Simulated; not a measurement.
Input

```yaml
crystal:
  lattice:
    - [4.2371437128, 0.0, 0.0]
    - [-2.1185718564, 3.6694740948, 0.0]
    - [0.0, 0.0, 2.4212764213]
  atoms:
    - { symbol: Fe, position: [1.0, 0.0, 0.0], spin: 2.669 }
    - { symbol: Fe, position: [0.3333333333, 0.6666666667, 0.5], spin: 2.629 }
    - { symbol: Fe, position: [0.6666666667, 0.3333333333, 0.5], spin: 2.629 }
hamiltonian:
  xc: rpbe
  pseudopotentials:
    kind: paw
    paw:
      Fe: "pseudopotentials/Fe.paw"
basis:
  ecutwfc: 420
  fft_grid_basis: typed
kpoints:
  mp_grid: { grid: [10, 10, 15], shift: [0, 0, 0] }
magnetization:
  spin_polarized: true
scf:
  occupations: { method: fermi_dirac, width: 0.05 }
  lower_state_search: "off"
output:
  stress: true
```

and its output:

```
Engine: dft, aarch64-unknown-linux-gnu
Pseudopotentials: kind: paw
Pseudopotential: Fe, paw, valence charge 16, recommended cutoff 420 eV (normal) 
Functional definition: RPBE
  parameter kappa = 0.804
  parameter beta = 0.06672455060314922
  exchange = rpbe_x(kappa = kappa, mu = beta*pi^2/3)
  correlation = pbe_c(beta = beta)
Crystal: 3 atoms, lattice volume = 37.646 Å³
Basis set: ecut = 420 eV, 723 PW (Γ)
Bands: 34, of which v1, the nominal top of the filled ones, is band 24 counted from 1 (23 counted from 0)
Symmetry: 24 space group operations
Space group: P6/mmm (ITA 191), of the structure as read, at distance tolerance 3.4e-5 Å
Magnetic group: BNS 191.233 (UNI 1463), of the structure as read, at distance tolerance 3.4e-5 Å
k-points: 112 of 1500
Non-local potential: Fe, projectors of the file, l = 0: 3, l = 1: 2, l = 2: 3, l = 3: 1
PAW form: soft (Blöchl's): semilocal exchange-correlation on the pseudo side does not see the compensation charge
PAW frozen core: Fe, regenerated for the run's functional, and the local potential with it (the file was generated under x = pbe(κ = 0.804, μ = 0.2195149727645171), c = pbe(β = 0.06672455060314922))
PAW one-centre angular grid: Fe, 590 points (default); XC on 64 Gauss nodes
Initial density: superposition of atomic densities (chi_scale 0.1, normalization cell)
Starting moments: Σ|m| = 7.927 μB on 3 of 3 sites
Initial wavefunctions: pseudopotential atomic-orbital guess
Functional: x = rpbe, c = pbe(β = 0.06672455060314922)
iter 1 solved again at ethr=9.06e-4 eV; its pass at ethr=3.10e-3 eV (dr2=4.35e-1 eV) is discarded
SCF iter   1: F=—  HF=-13454.679585 eV  |F-HF|=—  |Δ(HF+E_count)|=         —  Δρ=4.35e-2 (↑1.41e-2 ↓4.35e-2)  dr2=4.36e-1  dr2_m=2.07e-1  M=7.662 μB ∫|m|=7.695 μB  β_m=1.00  ethr=9.06e-4  ⟨swp⟩=1.3  Hψ=35005  notcnv=0
SCF iter   2: F=—  HF=-13454.999908 eV  |F-HF|=—  |Δ(HF+E_count)|=   3.20e-1  Δρ=2.79e-2 (↑9.61e-3 ↓2.79e-2)  dr2=3.61e-1  dr2_m=4.62e-2  M=7.636 μB ∫|m|=7.857 μB  β_m=0.30  ethr=9.06e-4  ⟨swp⟩=2.4  Hψ=12748  notcnv=0
SCF iter   3: F=—  HF=-13455.264928 eV  |F-HF|=—  |Δ(HF+E_count)|=   2.65e-1  Δρ=5.27e-2 (↑2.99e-2 ↓5.27e-2)  dr2=2.87e0  dr2_m=8.71e-2  M=7.703 μB ∫|m|=7.918 μB  β_m=0.30  ethr=7.53e-4  ⟨swp⟩=2.5  Hψ=12332  notcnv=0  defer=388
SCF iter   4: F=—  HF=-13455.187052 eV  |F-HF|=—  |Δ(HF+E_count)|=   7.79e-2  Δρ=1.28e-2 (↑1.01e-2 ↓1.28e-2)  dr2=1.99e-2  dr2_m=3.92e-2  M=7.718 μB ∫|m|=7.981 μB  β_m=1.00  ethr=7.53e-4  ⟨swp⟩=2.2  Hψ=10127  notcnv=0  defer=578
SCF iter   5: F=—  HF=-13455.202726 eV  |F-HF|=—  |Δ(HF+E_count)|=   1.57e-2  Δρ=7.59e-3 (↑4.05e-3 ↓7.59e-3)  dr2=2.60e-2  dr2_m=7.03e-3  M=7.733 μB ∫|m|=8.057 μB  β_m=0.30  ethr=4.15e-5  ⟨swp⟩=2.0  Hψ=12731  notcnv=0  defer=584
SCF iter   6: F=—  HF=-13455.241958 eV  |F-HF|=—  |Δ(HF+E_count)|=   3.92e-2  Δρ=4.31e-3 (↑4.31e-3 ↓4.28e-3)  dr2=2.65e-3  dr2_m=5.64e-3  M=7.760 μB ∫|m|=8.091 μB  β_m=1.00  ethr=4.15e-5  ⟨swp⟩=2.0  Hψ=8389  notcnv=0  defer=584
SCF iter   7: F=—  HF=-13455.256520 eV  |F-HF|=—  |Δ(HF+E_count)|=   1.46e-2  Δρ=2.26e-3 (↑1.94e-3 ↓2.26e-3)  dr2=3.69e-3  dr2_m=8.69e-4  M=7.778 μB ∫|m|=8.128 μB  β_m=1.00  ethr=5.53e-6  ⟨swp⟩=2.0  Hψ=11528  notcnv=0  defer=584
SCF iter   8: F=—  HF=-13455.268355 eV  |F-HF|=—  |Δ(HF+E_count)|=   1.18e-2  Δρ=1.27e-3 (↑1.09e-3 ↓1.27e-3)  dr2=3.61e-5  dr2_m=4.76e-4  M=7.795 μB ∫|m|=8.152 μB  β_m=0.30  ethr=5.53e-6  ⟨swp⟩=1.6  Hψ=8019  notcnv=0  defer=584
Mixer restart at iter 8: flushing history
spin-set hold released at iteration 8 (site moments contracting): the magnetisation degrees of freedom join the quasi-Newton model from the next iteration; the mixer history was flushed
SCF iter   9: F=—  HF=-13455.276967 eV  |F-HF|=—  |Δ(HF+E_count)|=   8.61e-3  Δρ=1.48e-3 (↑1.48e-3 ↓1.48e-3)  dr2=3.87e-4  dr2_m=6.82e-4  M=7.808 μB ∫|m|=8.169 μB  β_m=0.65  ethr=7.52e-8  ⟨swp⟩=2.0  Hψ=12692  notcnv=0  defer=584
SCF iter  10: F=—  HF=-13455.322735 eV  |F-HF|=—  |Δ(HF+E_count)|=   4.58e-2  Δρ=2.56e-2 (↑1.31e-2 ↓2.56e-2)  dr2=6.66e-1  dr2_m=1.58e-2  M=7.857 μB ∫|m|=8.212 μB  β_m=0.24  ethr=7.52e-8  ⟨swp⟩=3.9  Hψ=20097  notcnv=0  defer=584  recentre
SCF iter  11: F=—  HF=-13455.286038 eV  |F-HF|=—  |Δ(HF+E_count)|=   3.67e-2  Δρ=2.14e-3 (↑1.53e-3 ↓2.14e-3)  dr2=1.24e-3  dr2_m=9.53e-4  M=7.840 μB ∫|m|=8.209 μB  β_m=0.43  ethr=7.52e-8  ⟨swp⟩=3.2  Hψ=21419  notcnv=0  defer=590
SCF iter  12: F=—  HF=-13455.286691 eV  |F-HF|=—  |Δ(HF+E_count)|=   6.54e-4  Δρ=1.00e-3 (↑1.00e-3 ↓3.64e-4)  dr2=2.68e-4  dr2_m=1.05e-4  M=7.868 μB ∫|m|=8.244 μB  β_m=0.36  ethr=7.52e-8  ⟨swp⟩=2.3  Hψ=13375  notcnv=0  defer=588
SCF iter  13: F=—  HF=-13455.286664 eV  |F-HF|=—  |Δ(HF+E_count)|=   2.71e-5  Δρ=3.33e-4 (↑1.74e-4 ↓3.33e-4)  dr2=5.20e-5  dr2_m=7.44e-6  M=7.871 μB ∫|m|=8.248 μB  β_m=0.32  ethr=7.52e-8  ⟨swp⟩=2.2  Hψ=12708  notcnv=0  defer=588
SCF iter  14: F=—  HF=-13455.286662 eV  |F-HF|=—  |Δ(HF+E_count)|=   1.98e-6  Δρ=1.75e-4 (↑7.90e-5 ↓1.75e-4)  dr2=5.11e-6  dr2_m=4.86e-6  M=7.872 μB ∫|m|=8.249 μB  β_m=0.66  ethr=7.52e-8  ⟨swp⟩=2.1  Hψ=9958  notcnv=0  defer=588
SCF iter  15: F=—  HF=-13455.286668 eV  |F-HF|=—  |Δ(HF+E_count)|=   5.90e-6  Δρ=6.28e-5 (↑1.92e-5 ↓6.28e-5)  dr2=1.61e-6  dr2_m=3.90e-7  M=7.874 μB ∫|m|=8.252 μB  β_m=0.74  ethr=1.06e-8  ⟨swp⟩=2.2  Hψ=10519  notcnv=0  defer=588
SCF iter  16: F=-13455.286668 eV  HF=-13455.286668 eV  |F-HF|=1.33e-8  |Δ(HF+E_count)|=   2.32e-7  Δρ=9.04e-6 (↑9.04e-6 ↓9.04e-6)  dr2=3.16e-8  dr2_m=1.86e-8  M=7.875 μB ∫|m|=8.252 μB  ethr=2.08e-10  ⟨swp⟩=3.0  Hψ=25891  notcnv=0
SCF 1 converged in 16 iterations: F = -13455.286668 eV  dr2 = 3.16e-8
SCF converged after 16 iterations
Magnetization: 7.8746 μB (27.9373 up, 20.0627 down)
Absolute magnetization: 8.2520 μB (∫|ρ↑−ρ↓|, with the PAW one-centre terms)
Spin contamination: 0.1533 ħ² per cell (⟨S²⟩ above its minimum at these occupations)
Per-site moments (μB) at R_I (Å): [(2.6898855228054295, 0.99877652378625), (2.6388279177063807, 0.99877652378625), (2.638827917706381, 0.99877652378625)]
Free energy (F): -13455.286668 eV
Harris-Foulkes:  -13455.286668 eV  (|F-HF|=1.33e-8)
Internal energy: -13455.260645 eV  (E = F + TS)
E sigma→0 (E₀):  -13455.273657 eV
Entropy (-TS):   -0.026023 eV (-8.674 meV/atom)
Fermi energy:    16.866196 eV
--- Per-component energies (eV) ---
  E_band       = -722.267980
  E_kinetic    = 1043.116888
  E_local      = -6588.216679  (includes V_loc(G=0)·N_el)
  E_nonlocal   = 662.275115
  E_hartree    = 2757.326047
  E_xc         = -350.734642
  E_vxc        = -450.653315  (∫ρ·V_xc dr)
  E_paw        = -4118.583993  (= ΣΔE_a)
  E_vpaw       = -903.461241  (= ΣTr[D̂ρ^β])
  E_aug_tail   = 0.002608  (compensation charges beyond the density's cutoff)
  E_ewald      = -6860.301631
  E_core_change = -0.144357  (= ΣΔE_core)
  E_smearing   = -0.026023  (= −TS)
  E_closure    = -0.000000  (closes the sum)
  Σ components = -13455.286668   (vs F -13455.286668, Δ=0.00e0)
--- Stress (GPa, compression-positive) ---
        0.108589      -0.000000       0.000000
        0.000000       0.108589       0.000000
        0.000000       0.000000      -0.380492
  P = ⅓ Tr σ = -0.0544 GPa (-0.544 kbar)
```

Cost: the RPBE equation of state behind this (3 atoms in its input) took 14 s (wall time) on 2 threads of Arm Neoverse V1. The host was shared, and the program was a development build.
